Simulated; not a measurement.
Formation energy of CdI2-type VP2

Method: PBE, scalar-relativistic; collinear spin; PAW, 420 eV, Γ-centred 12×12×8 mesh, 0.05 eV Gaussian smearing. The datasets are the program's generated set soft_2.

This is a trial structure made by placing the elements on a prototype's sites, so it needn't be the stable form.

It takes space group P-3m1 (No. 164, trigonal). The conventional cell has a = 3.002 Å, b = 3.002 Å, c = 5.215 Å, α = 90.00°, β = 90.00°, γ = 120.00°. V (site symmetry -3m) has 6 P at 2.40 Å as nearest neighbours. P (site symmetry 3m) has 3 V at 2.40 Å and 3 P at 2.58 Å as nearest neighbours. (Shells end 15 % past the nearest neighbour.)

The elements were computed in their standard states with the same datasets, cutoff and functional. Absolute energies hang on the potentials; compare differences alone.

Energy of the relaxed cell (3 atoms, smearing extrapolated to zero): -4424.763 eV. Elements, in eV/atom: V -2912.411, P -755.674.

Q: What is the formation energy?

A: [-4424.763 − (1 × -2912.411 + 2 × -755.674)] / 3 = -0.33 eV/atom, or -32 kJ per mole of atoms.

The value is for 0 K, without zero-point energy. A negative value shows stability against the elements alone, not against other compounds or structures.

The calculation's cell holds 23 valence electrons, an odd number. Without magnetic order each band takes two, so one stays part-filled and the crystal must be a metal. (Only strong correlation, outside this picture, could make a Mott insulator of it.)

Cost: the run behind this (3 atoms in its input, 2 SCF iterations) took 31 s of wall time on 2 threads of Arm Neoverse V1, with a peak memory of 0.63 GiB. Command: `dft run input.yaml --threads 2 --pin off --max-ram 2662MiB --backend cpu --events-out ev --progress --plain --runs-dir out`. The host was shared, so the time is rough. The program was a development build.
